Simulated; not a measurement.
Theory: DFT PBE, scalar-relativistic, plane waves, PAW. All cells share a 420 eV cutoff and Γ-centred k meshes spaced at most about 0.3 Å⁻¹ (about 0.25 or finer for metals, 2π included). No spin polarisation.

Temperature and zero-point effects are left out.

Two relaxed structures of Zn₂SiN₂:

A. Space group P6/mmm (No. 191), hexagonal, a = 2.788 Å, c = 14.788 Å. Zn has 1 Si at 2.58 Å and 6 Zn at 2.79 Å; around Si lie 2 Zn at 2.58 Å and 6 Si at 2.79 Å; N has 1 N at 1.10 Å.

B. Space group P6/mmm (No. 191), hexagonal, a = 4.317 Å, c = 10.582 Å. Zn is surrounded by 3 Zn at 2.49 Å and 3 Si at 2.49 Å; Si has 6 Zn at 2.49 Å; N is surrounded by 1 N at 1.10 Å.

Question: Which would you expect to be lower, and how large is the difference?

Answer: They are level within the accuracy (5 meV/atom apart, with A the lower in these runs). A has space group P6/mmm (No. 191), 19.9 Å³/atom and no gap on its mesh; B has space group P6/mmm (No. 191), 34.2 Å³/atom and no gap. The shortest distance is 1.10 Å (N–N) in A and 1.10 Å (N–N) in B. A and B both hold N–N pairs as short as in free N₂ molecules. Even the lower one lies +0.34 eV/atom against the reference forms of the elements (uncorrected), so neither is stable at this level. Both come from invented guesses. The lowest form computed isn't among them: it has space group R-3m (No. 166), 11.0 Å³/atom and lies 0.56 eV/atom below the best shown.

The k mesh leaves some 4 meV/atom of noise in the energy of each metallic cell. No dispersion correction is applied, so the spacing and binding between layers, chains or molecules are poorly described (P6/mmm at 19.9 Å³/atom, P6/mmm at 34.2 Å³/atom), and this can change margins and order among such cells. Cells relaxed within their symmetry can be saddle points. Some types were kept out of the candidates beforehand, so the set may lack a known form.
